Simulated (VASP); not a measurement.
**LiBr: single point with PBE**

LiBr:

```xyz
2
Lattice="0.0000 2.9863 2.8326 2.9863 0.0000 2.8326 2.9863 2.9863 0.0000" Properties=species:S:1:pos:R:3 pbc="T T T"
Li    0.0000    0.0000    0.0000
Br    1.4931    1.4931    1.4163
```

The cell was built by a generator and needn't be a form met in nature.

The cell isn't the ideal one: epitaxial_xy strain +2.1%.

```yaml
Program: VASP 6.6.1
Task: single point
Functional: PBE
Potentials_or_basis: VASP PAW PBE potentials, release 64 (Li_sv, Br)
Cutoff: 520 eV
k_mesh: 8 × 8 × 8
Occupations: fermi-dirac, width 0.02 eV
Spin: no spin polarisation
```

```
Band gap on the k mesh : 4.91 eV, direct
```

Levels at points of the mesh, in eV from the valence-band top:
| k point | band 2 | band 3 | band 4 | band 5 | band 6 | band 7 | band 8 | band 9 |
| --- | --- | --- | --- | --- | --- | --- | --- | --- |
| (0.00, 0.00, 0.00) | -12.87 | -0.09 | -0.09 | 0.00 | 4.91 | 8.73 | 8.73 | 8.79 |
| (0.50, 0.00, 0.00) | -12.63 | -2.11 | -0.45 | -0.27 | 6.94 | 8.74 | 9.18 | 9.79 |
| (0.50, 0.50, 0.00) | -12.53 | -1.68 | -1.04 | -1.04 | 5.60 | 8.00 | 12.30 | 12.30 |
| (0.50, 0.00, 0.50) | -12.57 | -1.80 | -0.88 | -0.82 | 5.67 | 8.26 | 12.02 | 12.16 |

Run time: 24 s on 1 thread of Intel(R) Xeon(R) 6975P-C (Granite Rapids), on a shared host, peak memory 0.18 GiB.

 A k mesh can miss the band edges.
